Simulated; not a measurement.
The calculation used DFT PBE, scalar-relativistic, plane waves, PAW. Settings: cutoff 420 eV, Γ-centred meshes spaced at most about 0.3 Å⁻¹, and about 0.25 Å⁻¹ or finer for metals (2π included), Gaussian smearing. No spin polarisation.

These are static total energies at zero pressure.

Two relaxed structures of Ga3O2:

A.

```
Ga O
1.0
     3.08820    0.00000    0.00000
    -1.54410    2.67446    0.00000
     0.00000    0.00000    9.03253
Ga O
3 2
Direct
  0.00000 0.00000 0.00000
  0.33333 0.66667 0.74749
  0.66667 0.33333 0.25251
  0.33333 0.66667 0.33538
  0.66667 0.33333 0.66462
```

B.

```
Ga O
1.0
     2.43360    1.40504    7.48290
    -2.43360    1.40504    7.48290
     0.00000   -2.81008    7.48290
Ga O
6 4
Cartesian
  -0.8388 1.4050 13.0951
  -0.7974 -1.4289 13.0951
  1.6362 0.0239 13.0951
  0.8388 -1.4050 9.3536
  0.7974 1.4289 9.3536
  -1.6362 -0.0239 9.3536
  0.0000 0.0000 6.8543
  0.0000 0.0000 4.3701
  0.0000 0.0000 15.5944
  0.0000 0.0000 18.0786
```

Question: Which would you expect to be lower, and how large is the difference?

Answer: A is lower, by 287 meV/atom. A has space group P-3m1 (No. 164), 14.9 Å³/atom and no gap on its mesh; B has space group R-3c (No. 167), 15.4 Å³/atom and no gap. Counting O atoms around Ga (those within 1.25 times the shortest such distance or 1.15 times the sum of covalent radii; the shortest distance is added where it is long for a bond; a slash parts the counts of unlike sites), A has Ga 3/6 from 3.5 Å and B has Ga 2. In A, Ga on a site of symmetry -3m is surrounded by 6 Ga at 2.90 Å and 6 Ga at 3.09 Å; around Ga on a site of symmetry 3m lie 3 O at 1.93 Å and 3 Ga at 2.90 Å; O is surrounded by 3 Ga at 1.93 Å. In B, around Ga lie 2 O at 2.02 Å; around O lie 3 Ga at 2.02 Å. Both come from invented guesses.

Weakly bound directions are ill-defined at this level, which has no dispersion term (P-3m1, R-3c), and this can change margins and order among such cells. In P-3m1 an odd number of electrons in the primitive cell allows no gap without spin; a larger cell or a magnetic state could open one. Cells relaxed within their symmetry can be saddle points.

A is favoured even though both structures contain the same number of short Ga-O contacts per formula unit, so the count of Ga-O bonds alone does not explain the preference. In A, the oxygen caps the outer faces of a gallium slab whose central layer has only gallium neighbours within bonding range. This separates polar Ga-O bonding from metallic Ga-Ga bonding and allows Ga-O distances of 1.93 Å. In B, every gallium is shared between two oxygens on opposite faces of a flat gallium net, with a sharply bent O-Ga-O angle and longer bonds of 2.02 Å. Strain and O-O repulsion probably account for much of its higher energy.

The missing gap fits the composition: oxygen cannot take up all the gallium valence electrons, and the remainder occupy Ga 4s-4p states. The ordering does not make A a stable compound, since a solid this rich in gallium would be expected to disproportionate into gallium metal and Ga2O3.
